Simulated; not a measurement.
**Notes on Sn$_{4}$Au**

```
CELL_PARAMETERS angstrom
-6.45873 0.00000 0.00000
0.00000 -6.51200 0.00000
0.00000 3.25600 5.78574
ATOMIC_POSITIONS crystal
Sn 0.82980 0.80300 0.26220
Sn 0.17020 0.45920 0.26220
Sn 0.67020 0.30300 0.26220
Sn 0.32980 0.95920 0.26220
Au 0.00000 0.00000 0.00000
Au 0.50000 0.50000 0.00000
Sn 0.66970 0.71140 0.75520
Sn 0.33030 0.04380 0.75520
Sn 0.83030 0.21140 0.75520
Sn 0.16970 0.54380 0.75520
```

Level: PBEsol, no spin polarisation; 420 eV; 5×6×6 Γ-centred mesh; fermi-dirac occupations (width 0.1 eV); the program, fixed geometry.

Where is the largest force?

The largest is on Sn9 (and as large on other atoms): 0.55 eV/Å, components (-0.25, -0.20, -0.45). It makes 128° with the line to a nearest neighbour, Au6 at 2.78 Å.

Is the cell too large or too small?

The pressure is 2.8 GPa (compression positive), so with the atoms held at these fractions the cell would first expand.

What happens at the Fermi level?

It is a metal, with about 4.6 states/eV a cell as the mean within 0.25 eV of the Fermi level, mostly Sn p (70 %) and Sn s (19 %).

What do density and ELF say about some of the short contacts?

Au–Sn at 2.78 Å: least valence density 0.35 e/Å³ and ELF 0.36 there. Sn–Sn at 3.04 Å: least valence density 0.25 e/Å³ and ELF 0.53 there. These are pseudo-fields; inside the PAW spheres they differ from the all-electron ones.

Origin: a known structure type with other elements, at an estimated volume, so it need not be a known compound.

The run behind this (10 atoms in its input) took 3.7 min (wall time) on one thread (processor not recorded). The program was a development build.
